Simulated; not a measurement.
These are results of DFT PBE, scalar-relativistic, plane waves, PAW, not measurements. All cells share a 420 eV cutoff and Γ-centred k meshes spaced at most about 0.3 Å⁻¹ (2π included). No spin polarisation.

Temperature and zero-point effects are left out.

Problem. Order these relaxed structures of LiGaCl4 by energy, lowest first, with the energy over the lowest of them.
A.

Space group P4_2/mmc (No. 131). a = 7.080 Å, b = 7.080 Å, c = 12.136 Å, α = 90.00°, β = 90.00°, γ = 90.00°
```
atom  site  symmetry       x       y       z
  Li    2d      mmm. 0.5000  0.0000  0.0000
  Ga    2e      -4m2  0.0000  0.0000  0.2500
  Cl    8o       .m. 0.2610  0.0000  0.1512
```

B.

Space group P2 (No. 3). a = 5.745 Å, b = 5.743 Å, c = 10.621 Å, α = 90.00°, β = 90.22°, γ = 90.00°
```json
{"atom": "Li", "site": "1d", "symmetry": "2", "x": "0.5000", "y": "0.0004", "z": "0.5000"}
{"atom": "Li", "site": "1a", "symmetry": "2", "x": "0.0000", "y": "0.5003", "z": "0.0000"}
{"atom": "Ga", "site": "2e", "symmetry": "1", "x": "0.0006", "y": "0.0006", "z": "0.7499"}
{"atom": "Cl", "site": "2e", "symmetry": "1", "x": "0.2367", "y": "0.7842", "z": "0.6341"}
{"atom": "Cl", "site": "2e", "symmetry": "1", "x": "0.7644", "y": "0.2177", "z": "0.6338"}
{"atom": "Cl", "site": "2e", "symmetry": "1", "x": "0.2172", "y": "0.2359", "z": "0.8668"}
{"atom": "Cl", "site": "2e", "symmetry": "1", "x": "0.7840", "y": "0.7635", "z": "0.8649"}
```

C.

Space group F-43m (No. 216). a = 10.641 Å, b = 10.641 Å, c = 10.641 Å, α = 90.00°, β = 90.00°, γ = 90.00°
```
atom  site  symmetry       x       y       z
  Li    4d      -43m  0.2500  0.2500  0.7500
  Ga    4b      -43m  0.5000  0.0000  0.0000
  Cl   16e       .3m  0.6194  0.1194  0.1194
```

Solution. B (0 meV/atom), C (80 meV/atom), A (109 meV/atom). Counting Cl atoms around Ga and Li (those within 1.25 times the shortest such distance or 1.15 times the sum of covalent radii): B has Li 4, Ga 4; C has Li 4, Ga 4; A has Li 4, Ga 4. Origin: A and C, invented; B, invented, then shaken at random and relaxed again. Shaken at random and relaxed again, A falls into B, 109 meV/atom lower, so it is a saddle point or a shallow minimum.

Cells without such a test can be saddle points. Some types were kept out of the candidates beforehand, so the set may lack a known form.
